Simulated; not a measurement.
**BAs (F-43m): modes against uniaxial strain along [110]**

Wanted: the shifts of the zone-centre modes of BAs (F-43m) with strain.

Program: an electronic-structure code. Level of theory: DFT LDA, scalar-relativistic, plane waves, PAW; PAW set soft_1. Results are calculated unless marked as measured.

### Step 1. The structure

It takes space group F-43m (No. 216, cubic). Conventional cell: a = 4.777 Å, b = 4.777 Å, c = 4.777 Å, α = 90.00°, β = 90.00°, γ = 90.00°. Nearest to B lie 4 As at 2.07 Å. Nearest to As lie 4 B at 2.07 Å. Farther neighbours are not listed.

As a file:

```cif
data_structure
_symmetry_space_group_name_H-M 'F-43m'
_symmetry_Int_Tables_number 216
_cell_length_a 4.7770
_cell_length_b 4.7770
_cell_length_c 4.7770
_cell_angle_alpha 90.000
_cell_angle_beta 90.000
_cell_angle_gamma 90.000
_cell_volume 109.01
loop_
_atom_site_label
_atom_site_type_symbol
_atom_site_symmetry_multiplicity
_atom_site_Wyckoff_symbol
_atom_site_fract_x
_atom_site_fract_y
_atom_site_fract_z
_atom_site_occupancy
B1 B 4 a 0.00000 0.00000 0.00000 1
As1 As 4 c 0.25000 0.25000 0.25000 1
```

### Step 2. Relaxation

The cell and atoms are relaxed, since residual forces and stress would shift the frequencies.

input.yaml

```yaml
crystal:
  lattice:
    - [0.0, 2.3885, 2.3885]
    - [2.3885, 0.0, 2.3885]
    - [2.3885, 2.3885, 0.0]
  atoms:
    - { symbol: B, position: [0.0, 0.0, 0.0] }
    - { symbol: As, position: [0.75, 0.75, 0.75] }
kpoints:
  mp_grid: { grid: [10, 10, 10] }
hamiltonian:
  xc: lda
  pseudopotentials: { kind: paw, paw: { folder: soft_1 }, xc_functional: pbe }
scf:
  occupations: { method: gaussian, width: 0.02 }
output:
  forces: true
  stress: true
  eigenvalues: true
  write_density: true
  write_potential: true
  elf: true
  volumetric_format: npy
relax:
  adjacent_minimum: "off"
  f_tol: 0.005
  max_steps: 80
  cell: { stress_tol: 0.05 }
```

The run is started by

```bash
$ dft run input.yaml --threads 4 --pin off --max-ram 10240MiB --backend cpu --events-out ev --progress --plain --runs-dir out
```

Numbers of over 12 decimals in the logs are rounded to 6 here.

Output:

```text
Engine: dft, aarch64-unknown-linux-gnu
Pseudopotentials: kind: paw
Pseudopotential: B, paw, valence charge 3, recommended cutoff 420 eV (normal), soft_1/B.paw
Pseudopotential: As, paw, valence charge 15, recommended cutoff 420 eV (normal), soft_1/As.paw
Functional definition: SPW92
  exchange = slater_x
  correlation = pw_c
Crystal: 2 atoms, lattice volume = 27.252 Å³
Basis set: ecut = 420 eV, 531 PW (Γ)
Bands: 13, of which v1, the nominal top of the filled ones, is band 9 counted from 1 (8 counted from 0)
Symmetry: 24 space group operations
Space group: F-43m (ITA 216), of the structure as read, at distance tolerance 3.0e-5 Å
k-points: 47 of 1000 (time reversal used)
Non-local potential: B, projectors of the file, l = 0: 2, l = 1: 2, l = 2: 1
Non-local potential: As, projectors of the file, l = 0: 2, l = 1: 2, l = 2: 3, l = 3: 1
PAW form: soft (Blöchl's): semilocal exchange-correlation on the pseudo side does not see the compensation charge
PAW frozen core: B, regenerated for the run's functional, and the local potential with it (the file was generated under x = pbe(κ = 0.804, μ = 0.219515), c = pbe(β = 0.066725))
PAW frozen core: As, regenerated for the run's functional, and the local potential with it (the file was generated under x = pbe(κ = 0.804, μ = 0.219515), c = pbe(β = 0.066725))
PAW one-centre angular grid: B, 110 points (default); XC on 64 Gauss nodes
PAW one-centre angular grid: As, 590 points (default); XC on 64 Gauss nodes
Initial density: superposition of atomic densities (chi_scale 0.1, normalization cell, long waves kept (reshape's long-wave potential 0.00 eV rms))
Initial wavefunctions: pseudopotential atomic-orbital guess
Functional: x = slater, c = lda
SCF iter   1: F=—  HF=-4924.176126 eV  |F-HF|=—  |Δ(HF+E_count)|=         —  Δρ=7.48e-2  dr2=1.97e0  ethr=3.10e-3  ⟨swp⟩=5.7  Hψ=3445  notcnv=0
preconditioner: auto → none  [insulator: Δε(μ)=1.776 eV  Ē_g=12.423 eV  σ=0.020 eV  W_gap=1.00  n_scr=8 (ndim 8)  ℏωp=20.1 eV  f_vac=0.000  D(μ)=0.00/eV (n_scr^D=0)  ε∞_Penn≈3.6]
SCF iter   2: F=—  HF=-4923.572551 eV  |F-HF|=—  |Δ(HF+E_count)|=   6.04e-1  Δρ=2.49e-2  dr2=1.50e-1  ethr=3.10e-3  ⟨swp⟩=2.9  Hψ=1397  notcnv=0
SCF iter   3: F=—  HF=-4923.530083 eV  |F-HF|=—  |Δ(HF+E_count)|=   4.25e-2  Δρ=1.01e-2  dr2=1.90e-2  ethr=8.34e-4  ⟨swp⟩=2.1  Hψ=966  notcnv=0
SCF iter   4: F=—  HF=-4923.526539 eV  |F-HF|=—  |Δ(HF+E_count)|=   3.54e-3  Δρ=4.29e-3  dr2=3.90e-3  ethr=1.06e-4  ⟨swp⟩=2.7  Hψ=1172  notcnv=0
SCF iter   5: F=—  HF=-4923.525286 eV  |F-HF|=—  |Δ(HF+E_count)|=   1.25e-3  Δρ=1.03e-3  dr2=1.92e-4  ethr=2.17e-5  ⟨swp⟩=2.9  Hψ=1196  notcnv=0
SCF iter   6: F=—  HF=-4923.525253 eV  |F-HF|=—  |Δ(HF+E_count)|=   3.30e-5  Δρ=1.26e-4  dr2=2.39e-6  ethr=1.07e-6  ⟨swp⟩=2.2  Hψ=1041  notcnv=0
SCF iter   7: F=—  HF=-4923.525253 eV  |F-HF|=—  |Δ(HF+E_count)|=   6.84e-7  Δρ=6.70e-6  dr2=7.11e-9  ethr=5.56e-10  ⟨swp⟩=6.5  Hψ=3802  notcnv=0
SCF iter   8: F=-4923.525253 eV  HF=-4923.525253 eV  |F-HF|=5.46e-12  |Δ(HF+E_count)|=   1.28e-9  Δρ=3.28e-7  dr2=1.41e-11  ethr=3.95e-11  ⟨swp⟩=5.0  Hψ=2958  notcnv=0
SCF 1 converged in 8 iterations: F = -4923.525253 eV  dr2 = 1.41e-11
  greatest PAW one-centre occupation: 0.999 electrons in one spin orbital (limit 2), on the As atom at site 1 (counted from 0), in its partial waves of l = 2
relax step   1: F+E_penalty+E_count = -4923.52525330 eV  Δ(F+E_penalty+E_count) = +0.000e0 eV  max|allowed force component| = 2.145e-16 eV/Å  Δτ_max = 0.0000 Å  P = -3.962 GPa  Ω = 27.252 Å³  (8 SCF iters, accepted)
Crystal: 2 atoms, lattice volume = 26.690 Å³
Initial density: handed on by an earlier stage of this run
Initial wavefunctions: those handed on with the density
iter 1 solved again at ethr=2.43e-5 eV; its pass at ethr=3.10e-3 eV (dr2=4.38e-3 eV) is discarded
SCF iter   1: F=—  HF=-4923.536066 eV  |F-HF|=—  |Δ(HF+E_count)|=         —  Δρ=3.34e-3  dr2=4.41e-3  ethr=2.43e-5  ⟨swp⟩=1.1  Hψ=4139  notcnv=0
preconditioner: auto → none  [insulator: Δε(μ)=1.138 eV  Ē_g=12.506 eV  σ=0.020 eV  W_gap=1.00  n_scr=8 (ndim 8)  ℏωp=20.3 eV  f_vac=0.000  D(μ)=0.00/eV (n_scr^D=0)  ε∞_Penn≈3.6]
SCF iter   2: F=—  HF=-4923.534630 eV  |F-HF|=—  |Δ(HF+E_count)|=   1.44e-3  Δρ=7.97e-4  dr2=2.13e-4  ethr=2.43e-5  ⟨swp⟩=2.4  Hψ=975  notcnv=0
SCF iter   3: F=—  HF=-4923.534560 eV  |F-HF|=—  |Δ(HF+E_count)|=   6.99e-5  Δρ=2.69e-4  dr2=2.15e-5  ethr=1.18e-6  ⟨swp⟩=2.5  Hψ=924  notcnv=0
SCF iter   4: F=—  HF=-4923.534555 eV  |F-HF|=—  |Δ(HF+E_count)|=   5.17e-6  Δρ=7.99e-5  dr2=1.98e-6  ethr=1.20e-7  ⟨swp⟩=2.1  Hψ=1032  notcnv=0
SCF iter   5: F=-4923.534555 eV  HF=-4923.534555 eV  |F-HF|=2.07e-8  |Δ(HF+E_count)|=   5.17e-7  Δρ=1.75e-5  dr2=5.19e-8  ethr=1.11e-9  ⟨swp⟩=8.9  Hψ=4273  notcnv=0
SCF 2 converged in 5 iterations: F = -4923.534555 eV  dr2 = 5.19e-8
  Residual-converged pass: ⟨swp⟩=1.1  Hψ=803  notcnv=0  max |occ|·‖R‖ = 7.0e-9 eV (tolerance 1.0e-8 eV)  dr2=5.19e-8  dr2_onsite=2.27e-8  max |Δocc| = 0.0e0
relax step   2: F+E_penalty+E_count = -4923.53455472 eV  Δ(F+E_penalty+E_count) = -9.301e-3 eV  max|allowed force component| = 1.064e-16 eV/Å  Δτ_max = 0.0000 Å  P = -1.101 GPa  Ω = 26.690 Å³  energy of the carried Pulay correction = +3.259e-4 eV  (5 SCF iters, dr2 threshold 2.00e-7 eV, accepted)
Crystal: 2 atoms, lattice volume = 26.480 Å³
iter 1 solved again at ethr=3.66e-6 eV; its pass at ethr=3.10e-3 eV (dr2=6.58e-4 eV) is discarded
SCF iter   1: F=—  HF=-4923.535598 eV  |F-HF|=—  |Δ(HF+E_count)|=         —  Δρ=1.29e-3  dr2=6.54e-4  ethr=3.66e-6  ⟨swp⟩=1.4  Hψ=3810  notcnv=0
preconditioner: auto → none  [insulator: Δε(μ)=1.115 eV  Ē_g=12.570 eV  σ=0.020 eV  W_gap=1.00  n_scr=8 (ndim 8)  ℏωp=20.4 eV  f_vac=0.000  D(μ)=0.00/eV (n_scr^D=0)  ε∞_Penn≈3.6]
SCF iter   2: F=—  HF=-4923.535382 eV  |F-HF|=—  |Δ(HF+E_count)|=   2.16e-4  Δρ=3.02e-4  dr2=2.97e-5  ethr=3.63e-6  ⟨swp⟩=2.0  Hψ=948  notcnv=0
SCF iter   3: F=—  HF=-4923.535373 eV  |F-HF|=—  |Δ(HF+E_count)|=   9.30e-6  Δρ=1.05e-4  dr2=3.17e-6  ethr=1.65e-7  ⟨swp⟩=2.4  Hψ=914  notcnv=0
SCF iter   4: F=—  HF=-4923.535373 eV  |F-HF|=—  |Δ(HF+E_count)|=   6.37e-7  Δρ=3.35e-5  dr2=3.53e-7  ethr=1.76e-8  ⟨swp⟩=2.1  Hψ=1035  notcnv=0
SCF iter   5: F=-4923.535372 eV  HF=-4923.535372 eV  |F-HF|=3.07e-9  |Δ(HF+E_count)|=   9.86e-8  Δρ=7.51e-6  dr2=1.04e-8  ethr=1.11e-9  ⟨swp⟩=8.4  Hψ=4006  notcnv=0
SCF 3 converged in 5 iterations: F = -4923.535372 eV  dr2 = 1.04e-8
relax step   3: F+E_penalty+E_count = -4923.53537246 eV  Δ(F+E_penalty+E_count) = -8.177e-4 eV  max|allowed force component| = 6.650e-17 eV/Å  Δτ_max = 0.0000 Å  P = +0.050 GPa  Ω = 26.480 Å³  energy of the carried Pulay correction = +4.495e-4 eV  (5 SCF iters, dr2 threshold 2.00e-7 eV, accepted)
Initial wavefunctions: pseudopotential atomic-orbital guess (no wavefunctions were taken with the density)
iter 1 solved again at ethr=4.95e-8 eV; its pass at ethr=3.10e-3 eV (dr2=8.91e-6 eV) is discarded
SCF iter   1: F=—  HF=-4923.534962 eV  |F-HF|=—  |Δ(HF+E_count)|=         —  Δρ=5.10e-5  dr2=1.07e-7  ethr=4.95e-8  ⟨swp⟩=3.0  Hψ=5176  notcnv=0
preconditioner: auto → none  [insulator: Δε(μ)=1.105 eV  Ē_g=12.569 eV  σ=0.020 eV  W_gap=1.00  n_scr=8 (ndim 8)  ℏωp=20.4 eV  f_vac=0.000  D(μ)=0.00/eV (n_scr^D=0)  ε∞_Penn≈3.6]
SCF iter   2: F=—  HF=-4923.534962 eV  |F-HF|=—  |Δ(HF+E_count)|=   2.38e-7  Δρ=2.60e-5  dr2=3.28e-8  ethr=5.93e-10  ⟨swp⟩=2.0  Hψ=934  notcnv=0
SCF iter   3: F=—  HF=-4923.534962 eV  |F-HF|=—  |Δ(HF+E_count)|=   2.05e-8  Δρ=6.26e-6  dr2=3.73e-9  ethr=1.82e-10  ⟨swp⟩=2.6  Hψ=803  notcnv=0
SCF iter   4: F=—  HF=-4923.534962 eV  |F-HF|=—  |Δ(HF+E_count)|=  1.86e-10  Δρ=1.21e-6  dr2=1.17e-10  ethr=2.07e-11  ⟨swp⟩=2.0  Hψ=1026  notcnv=0
SCF iter   5: F=-4923.534962 eV  HF=-4923.534962 eV  |F-HF|=6.37e-12  |Δ(HF+E_count)|=  4.73e-11  Δρ=2.80e-7  dr2=3.33e-12  ethr=1.00e-12  ⟨swp⟩=5.3  Hψ=2288  notcnv=0
SCF 4 converged in 5 iterations: F = -4923.534962 eV  dr2 = 3.33e-12
relax step   4: F+E_penalty+E_count = -4923.53496194 eV  Δ(F+E_penalty+E_count) = +4.105e-4 eV  max|allowed force component| = 6.014e-17 eV/Å  Δτ_max = 0.0000 Å  P = +0.030 GPa  Ω = 26.480 Å³  stress off target by 3.05e-2 GPa  SCF on the basis re-selected at this cell (its energy is not comparable with the rows above)  (5 SCF iters)
basis re-selected at this cell: Δ(F+E_penalty+E_count) = +4.105e-4 eV, ΔP = -0.019 GPa vs the last step (what re-selecting the basis moved, of the pressure what is left beyond the Pulay correction that the steps carried, after the strain that the cell walked since its last selection, with what the two solves' SCF thresholds leave and, on support functions, any second-order correction that the steps lacked; it is no m [...]
SCF converged after 5 iterations
Free energy (F): -4923.534962 eV
Harris-Foulkes:  -4923.534962 eV  (|F-HF|=6.37e-12)
Internal energy: -4923.534962 eV  (E = F + TS)
E sigma→0 (E₀):  -4923.534962 eV
Fermi energy:    11.416130 eV
--- Per-component energies (eV) ---
  E_band       = -217.307685
  E_kinetic    = 148.596173
  E_local      = -1936.323068  (includes V_loc(G=0)·N_el)
  E_nonlocal   = -380.006015
  E_hartree    = 1093.291992
  E_xc         = -103.486033
  E_vxc        = -113.376946  (∫ρ·V_xc dr)
  E_paw        = -2005.330855  (= ΣΔE_a)
  E_vpaw       = -122.781747  (= ΣTr[D̂ρ^β])
  E_aug_tail   = -0.000004  (compensation charges beyond the density's cutoff)
  E_ewald      = -1742.398215
  E_core_change = 2.121063  (= ΣΔE_core)
  E_smearing   = -0.000000  (= −TS)
  E_closure    = 0.000000  (closes the sum)
  Σ components = -4923.534962   (vs F -4923.534962, Δ=0.00e0)
--- Forces (eV/Å), atoms counted from 1 ---
  atom   1  B     -0.00000000     0.00000000     0.00000000
  atom   2  As     0.00000000     0.00000000     0.00000000
  max |Σ_I F_I| component: 1.57e-16 eV/Å
--- Stress (GPa, compression-positive) ---
        0.030480       0.000000       0.000000
        0.000000       0.030480       0.000000
        0.000000       0.000000       0.030480
  P = ⅓ Tr σ = 0.0305 GPa (0.305 kbar)
--- Band table (eV; the first three rows and the last of 47) ---
  k-point 0: bands = [... 5 lower, -4.7887, 10.8638, 10.8638, 10.8638, 14.1535, 14.1535, 14.1535, 15.8767]
  k-point 1: bands = [... 5 lower, -4.6210, 9.4565, 10.5528, 10.5528, 14.3424, 14.5618, 14.5618, 16.6913]
  k-point 2: bands = [... 5 lower, -4.1257, 7.0528, 9.9637, 9.9637, 14.1777, 15.2925, 15.2925, 18.2135]
  k-point 46: bands = [... 5 lower, -0.3715, 2.7436, 5.3306, 5.5883, 15.3778, 15.7239, 18.8422, 18.8445]
--- Relaxed structure (3 steps of the walk, 3 accepted, 1 SCFs on fresh bases) ---
  F+E_penalty+E_count = -4923.53496194 eV   max|allowed force component| = 6.014e-17 eV/Å   (the final SCF, on the basis selected at the relaxed cell)
  cell:  # Å, volume = 26.4799 Å³
    - [0, 2.365713, 2.365713]
    - [2.365713, 0, 2.365713]
    - [2.365713, 2.365713, 0]
  atoms:
    - { symbol: B, position: [0, 0, 0] }
    - { symbol: As, position: [0.750000, 0.750000, 0.750000] }
```

Elapsed: 2.3 s, on 4 threads of Arm Neoverse V2, shared host; peak memory 0.32 GiB; 7.9 s of CPU time.

Relaxation path:

```
step  energy less that of the first step (eV)  largest force component (eV/Å)  pressure (GPa)  volume (Å³)
   1                                   0.0000                          0.0000           -3.96        27.25
   2                                  -0.0093                          0.0000           -1.10        26.69
   3                                  -0.0101                          0.0000            0.05        26.48
  4*                                  -0.0097                          0.0000            0.03        26.48
```

Relaxation steps marked * repeat the geometry before them on a plane-wave basis chosen anew for their cell, so energy and pressure can jump there.

Forces are held to the 24 operations that the run works with; a distortion that breaks them can't arise in this run.

```
conventional cell, symmetrised  before  after  change
                         a (Å)   4.777  4.731  -1.0 %
                         b (Å)   4.777  4.731  -1.0 %
                         c (Å)   4.777  4.731  -1.0 %
              volume (Å³/atom)   13.63  13.24  -2.8 %
```

Final coordinates:

```
B As
1.0
     0.00000    2.36571    2.36571
     2.36571    0.00000    2.36571
     2.36571    2.36571    0.00000
B As
1 1
Cartesian
  0.0000 0.0000 0.0000
  3.5486 3.5486 3.5486
```

This step gave:

```yaml
pressure: 0.03048 GPa
gap_on_the_k_mesh: 1.105 eV
volume_per_atom: 13.24 Å³
```

ELF in the ac plane of a cell with a along [110], b along [-110] and c along [001] of the cube at fractional y = 0.000, with atoms of B and As within 0.2 Å of it. It is the smooth field of the valence electrons, not physical close to the nuclei.

Ten even steps from '_' (0.02) to '@' (0.87), each cell a mean:
```
..--++==----==++--..::++++--::--++++::
++++==..____::==++++++++--..__..--++++
**==::________::==**++--..______..--++
--::__________..::--::..__________..::
______________________________________
______..::::..__________..::::::..____
____::==++++==::______..--++++++--..__
__..==++++++++==..____--++**++**++--__
::==++==::::==++==..::++++--::--++++::
==**##==____==##**==++##**..__::**##++
**@@@@**::::**@@@@**%%@@##==::==%%@@##
==%%@@%%****%%@@%%==**@@@@##++##@@@@**
__==%%%%****%%%%==__..##%%##**##%%##..
```
Columns run along a (6.7 Å), rows up along c (4.7 Å), edges of the conventional cell, whose origin can differ from the input's. Atoms in or near the plane, at fractional coordinates: B at (0.50, 0.00), B at (0.00, 0.00), As at (0.75, 0.25), As at (0.25, 0.25).

Electrostatic potential energy in the ac plane of a cell with a along [110], b along [-110] and c along [001] of the cube at fractional y = 0.000, with atoms of B and As within 0.2 Å of it. With pseudopotentials it is smooth inside the atoms' cores, unlike the true potential.

Ten even steps from '_' (-31 eV) to '@' (24 eV), each cell a mean:
```
__::**########**::____==##########==__
==++##%%%%%%%%##++====**##%%%%%%##**==
######%%%%%%%%##########%%%%%%%%%%####
####%%%%%%%%%%%%######%%%%%%%%%%%%%%##
%%%%%%%%%%%%%%%%%%%%%%%%%%%%%%%%%%%%%%
%%%%%%########%%%%%%%%%%%%######%%%%%%
%%######****####%%%%%%####******####%%
%%##**========**##%%####++======++####
####++++%%%%++++######**==##%%**==**##
####==**@@@@**==######**==@@@@@@==**##
****++++%%%%++++********==##@@##==****
..==**========**==..::++++======++++::
__..************..____--**********--__
```
Columns run along a (6.7 Å; values clipped at the 3rd and 97th percentile), rows up along c (4.7 Å), edges of the conventional cell, whose origin can differ from the input's. Atoms in or near the plane, at fractional coordinates: B at (0.50, 0.00), B at (0.00, 0.00), As at (0.75, 0.25), As at (0.25, 0.25).

Valence density in the ac plane of a cell with a along [110], b along [-110] and c along [001] of the cube at fractional y = 0.000, with atoms of B and As within 0.2 Å of it. It is the smooth field of the valence electrons, not physical close to the nuclei.

Values in e/Å³, 7 rows by 16 columns, each cell a mean:
```
 1  0  0  0  0  0  0  1  1  0  0  0  0  0  0  1
 0  0  0  0  0  0  0  0  0  0  0  0  0  0  0  0
 0  0  0  0  0  0  0  0  0  0  0  0  0  0  0  0
 0  0  0  0  0  0  0  0  0  0  0  0  0  0  0  0
 0  0  1  7 12  2  0  0  0  0  1  7 12  2  0  0
 0  1  1 13 21  4  1  0  0  1  1 13 21  4  1  0
 1  1  1  1  1  1  1  1  1  1  1  1  1  1  1  1
```
Columns run along a (6.7 Å), rows up along c (4.7 Å), edges of the conventional cell, whose origin can differ from the input's. Atoms in or near the plane, at fractional coordinates: B at (0.50, 0.00), B at (0.00, 0.00), As at (0.75, 0.25), As at (0.25, 0.25).

In this step the volume went from 13.63 to 13.24 Å³/atom.

### Step 3. Tight relaxation

Phonons need small forces and stress, so the relaxation is finished with tight tolerances on 12×12×12 k points.

input.yaml

```yaml
crystal:
  lattice:
    - [0.0, 2.3657126972, 2.3657126972]
    - [2.3657126972, 0.0, 2.3657126972]
    - [2.3657126972, 2.3657126972, 0.0]
  atoms:
    - { symbol: B, position: [0.0, 0.0, 0.0] }
    - { symbol: As, position: [0.75, 0.75, 0.75] }
kpoints:
  mp_grid: { grid: [12, 12, 12] }
hamiltonian:
  xc: lda
  pseudopotentials: { kind: paw, paw: { folder: soft_1 }, xc_functional: pbe }
scf:
  occupations: { method: fixed }
output:
  forces: true
  stress: true
  eigenvalues: true
relax:
  adjacent_minimum: "off"
  f_tol: 0.001
  max_steps: 60
  cell: { stress_tol: 0.01 }
```

Output:

```text
[...]
Crystal: 2 atoms, lattice volume = 26.480 Å³
Basis set: ecut = 420 eV, 531 PW (Γ)
Bands: 13, of which v1, the nominal top of the filled ones, is band 9 counted from 1 (8 counted from 0)
Symmetry: 24 space group operations
[...]
k-points: 72 of 1728 (time reversal used)
[...]
k-point 71: bands = [... 5 lower, -0.3559, 2.8085, 5.1897, 5.4934, 16.0706, 16.8735, 17.6338, 18.0903]
--- Relaxed structure (2 steps of the walk, 2 accepted, 1 SCFs on fresh bases) ---
[...]
cell:  # Å, volume = 26.4839 Å³
    - [0, 2.365831, 2.365831]
    - [2.365831, 0, 2.365831]
    - [2.365831, 2.365831, 0]
  atoms:
    - { symbol: B, position: [0, 0, 0] }
    - { symbol: As, position: [0.75, 0.75, 0.75] }
[key lines of the parts left out:]
SCF converged after 5 iterations
Free energy (F): -4923.535284 eV
Fermi energy:    10.861210 eV
P = ⅓ Tr σ = 0.0091 GPa (0.091 kbar)
```

Run time: 2.1 s. Hardware: 4 threads; peak memory 0.32 GiB; 7.2 s of CPU time.

Little changed from the start: no atom moved by 0.005 Å and no cell edge by 0.1 %.

Numbers from this step:

| Property | Result |
| --- | --- |
| pressure | 0.009107 GPa |
| gap on the k-mesh | 1.111 eV |

The forces vanish by symmetry and the pressure is 0.009 GPa, within the tolerances set. The cell now holds 13.24 Å³/atom.

[end of part 1 of 3]

[Logs are printed without paths, hosts, clocks, repeated set-up lines and the standing remarks that a program may print on its own settings, such as how far it seeks lower states.]

[Hosts, paths, dates, database ids (printed as entryN), source tags and the programs' standing remarks are cut or masked in the printed files.]
